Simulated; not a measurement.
Set up this calculation, as the native input.

| Quantity | Value |
| --- | --- |
| Task | single point |
| Functional | PBEsol0 |
| Potentials or basis | built-in PAW |
| Cutoff | 420 eV (not typed: the program's choice for these potentials) |
| k mesh | 5 × 5 × 5 |
| Occupations | fermi-dirac, width 0.05 eV |
| Spin | no spin polarisation |

Crystal: PtS.

```
Pt S
1.0
     0.00000    2.66755    2.66755
     2.66755    0.00000    2.66755
     2.66755    2.66755    0.00000
Pt S
1 1
Direct
  0.50000 0.50000 0.50000
  0.00000 0.00000 0.00000
```

The cell comes from a database or a generator and needn't be the stable form of this composition.

One way to write it, as run:

input

```
crystal:
  lattice:
    - [0.0, 2.66755018, 2.66755018]
    - [2.66755018, 0.0, 2.66755018]
    - [2.66755018, 2.66755018, 0.0]
  atoms:
    - { symbol: Pt, position: [0.5, 0.5, 0.5] }
    - { symbol: S, position: [0.0, 0.0, 0.0] }
hamiltonian:
  xc: { exchange: pbesol, correlation: pbesol, exx: { coeff: 0.25 } }
  pseudopotentials: { kind: paw }
kpoints:
  mp_grid: { grid: [5, 5, 5] }
scf:
  occupations: { method: fermi_dirac, width: 0.05 }
output:
  forces: true
  stress: true
  eigenvalues: true
```

It gave:

```
Pressure               : -23.9 GPa
Band gap on the k mesh : none (metal or under the smearing width)
```

Caveat: the k mesh is coarse (spacing up to 0.41 Å⁻¹), so the values aren't converged, least of all with exact exchange; so large a pressure means that the cell lies far from this level's equilibrium, or that cutoff or potentials fall short; the PAW data sets come from PBE, with cores solved anew for the run's functional, which leaves a small shift of forces and pressure; the thresholds are loose for stress.

Wall time 11 s on 1 × NVIDIA H100 80GB HBM3 with 2 threads of AMD EPYC 7R13 Processor (Zen 3), with other jobs on the host, peak memory 1.7 GiB.
